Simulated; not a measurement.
A field-response calculation (clamped ions) of Al₂GaSb₃ as one 6-atom ordering (P3m1) on the zincblende lattice with the program, at the level r2SCAN. The cell was relaxed beforehand with r2SCAN.

Input (YAML):
```yaml
crystal:
  lattice:
    - [4.3609462385, 0.0, 0.0]
    - [-2.1804731193, 3.7766902271, 0.0]
    - [0.0, 0.0, 10.6609027845]
  atoms:
    - { symbol: Al, position: [0.0, 0.0, 0.0003723192] }
    - { symbol: Al, position: [0.6666666667, 0.3333333333, 0.6656698832] }
    - { symbol: Ga, position: [0.3333333333, 0.6666666667, 0.3335436611] }
    - { symbol: Sb, position: [0.6666666667, 0.3333333333, 0.9167231736] }
    - { symbol: Sb, position: [0.3333333333, 0.6666666667, 0.5827111196] }
    - { symbol: Sb, position: [0.0, 0.0, 0.2509798432] }
kpoints:
  mp_grid: { grid: [6, 6, 2] }
hamiltonian:
  xc: r2scan
scf:
  occupations: { method: fixed }
dielectric: {}
```

Run as `dft run input.yaml --threads 4 --pin off --max-ram 6451MiB --backend cpu --events-out ev --progress --plain --runs-dir out`. It took 2.7 min on 4 threads of AMD EPYC 9R45 96-Core Processor (Zen 5) (shared host); peak host memory 4.9 GiB.

The output, standing remarks left out:
```
Pseudopotential: Al, paw, valence charge 3, recommended cutoff 500 eV (meta_gga)
Pseudopotential: Ga, paw, valence charge 13, recommended cutoff 500 eV (meta_gga)
Pseudopotential: Sb, paw, valence charge 15, recommended cutoff 500 eV (meta_gga)
Functional definition: r2SCAN
Crystal: 6 atoms, lattice volume = 175.584 Å³
Basis set: ecut = 500 eV, 4413 PW (Γ)
Bands: 39, of which v1, the nominal top of the filled ones, is band 32 counted from 1 (31 counted from 0)
Symmetry: 6 space group operations
k-points: 26 of 72 (irreducible under 2 space group operations, time reversal used)
SCF iter   1: HF=-24369.940001 eV  Δρ=5.42e-3  dr2=3.90e-2
preconditioner: auto → Resta (q_TF=auto, 2.306 Å⁻¹)  ε∞=3.1  [insulator: Δε(μ)=0.788 eV  ℏωp=16.3 eV]
SCF iter   2: HF=-24369.978732 eV  Δρ=2.05e-3  dr2=6.74e-3
SCF iter   3: HF=-24369.977992 eV  Δρ=1.36e-3  dr2=2.39e-3
SCF iter   4: HF=-24369.977832 eV  Δρ=2.09e-4  dr2=9.02e-5
SCF iter   5: HF=-24369.977840 eV  Δρ=6.88e-5  dr2=1.19e-5
SCF iter   6: HF=-24369.977838 eV  Δρ=2.35e-5  dr2=1.49e-6
SCF iter   7: HF=-24369.977868 eV  Δρ=7.39e-6  dr2=1.12e-7
SCF iter   8: HF=-24369.977868 eV  Δρ=1.75e-6  dr2=1.02e-8
SCF iter   9: HF=-24369.977868 eV  Δρ=6.69e-7  dr2=3.11e-9
SCF iter  10: HF=-24369.977868 eV  Δρ=1.64e-7  dr2=7.72e-11
SCF 1 converged in 10 iterations: F = -24369.977868 eV  dr2 = 7.72e-11
SCF 1 converged in 6 iterations: F = -24369.805642 eV  dr2 = 7.19e-9
Free energy (F): -24369.977868 eV
Fermi energy:    6.378759 eV
--- Dielectric response (ions clamped): 3 representative field directions + reference, inside a basis on a mesh of 1176 k-points ---
  ε∞ (high-frequency dielectric tensor):
       11.855078     0.000000     0.000000
        0.000000    11.855078     0.000000
        0.000000     0.000000    11.577184
  Born effective charges Z* (e; rows j = field, columns β = displacement):
    site 0:
         1.74093    0.00000    0.00000
         0.00000    1.74093    0.00000
         0.00000    0.00000    1.85274
    site 1:
         1.80887    0.00000    0.00000
         0.00000    1.80887    0.00000
         0.00000    0.00000    1.90243
    site 2:
         1.90504    0.00000    0.00000
         0.00000    1.90504    0.00000
         0.00000    0.00000    1.75466
    site 3:
        -1.85518    0.00000    0.00000
         0.00000   -1.85518    0.00000
         0.00000    0.00000   -2.02820
    site 4:
        -1.83176    0.00000    0.00000
         0.00000   -1.83176    0.00000
         0.00000    0.00000   -1.82344
    site 5:
        -1.76789    0.00000    0.00000
         0.00000   -1.76789    0.00000
         0.00000    0.00000   -1.65819
  ε∞ is read to err by 8.7e-2, Z* by 3.0e-2 e
```

The clamped-ion dielectric constant comes out as 11.86 along x and y, 11.58 along z. Born charges, averaged over directions: Al +1.78 to +1.84, Ga +1.85, Sb -1.91 to -1.73 e.

The structure was generated, not taken from experiment, and needn't be the ground state; spin polarisation is off.
